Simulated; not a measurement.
# Lattice vibrations of Co$_{3}$W at Γ

Level of theory: DFT PBE, scalar-relativistic, plane waves, PAW. Settings: 420 eV plane-wave cutoff, Γ-centred 20×14×10 mesh, Gaussian smearing of 0.20 eV. Collinear spin, site moments 1.5, 0.6, 0.6, -0.1 μB. Phonons by linear response, acoustic sum rule imposed.

Equilibrium structure at this level:
```yaml
crystal:
  lattice:
    - [2.62699, 0.00000, 0.00000]
    - [0.00000, 3.51966, 0.00000]
    - [0.00000, 0.00000, 5.16037]
  atoms:
    - { symbol: Co, position: [0.00000, 0.00000, 0.50000] }
    - { symbol: Co, position: [0.50000, 0.50000, 0.73509] }
    - { symbol: Co, position: [0.50000, 0.50000, 0.26491] }
    - { symbol: W, position: [0.00000, 0.00000, 0.00000] }
```

The structure comes from a generated guess, relaxed at this level; another structure or a mixture of phases may lie lower. In a metal, frequencies depend on the k mesh and the smearing, soft modes most. Spin–orbit coupling is left out, which matters for heavy elements.

Optical modes at Γ:
```csv
frequency (cm⁻¹),degeneracy
108,1
163,1
164,1
175,1
182,1
204,1
224,1
234,1
268,1
```

All 9 optical modes at Γ are real: no displacement of atoms at fixed cell lowers the energy to second order. Strains and modes at other wave vectors aren't tested by this run.

The PBE phonon run behind this took 7.2 min on 4 threads of Intel Xeon 6975P-C (Granite Rapids), with a peak memory of 4.8 GiB. Launch command: `dft run input.yaml --threads 4 --pin off --max-ram 8192MiB --backend cpu --events-out ev --progress --plain --runs-dir out`. The host was shared, and the program was a development build.
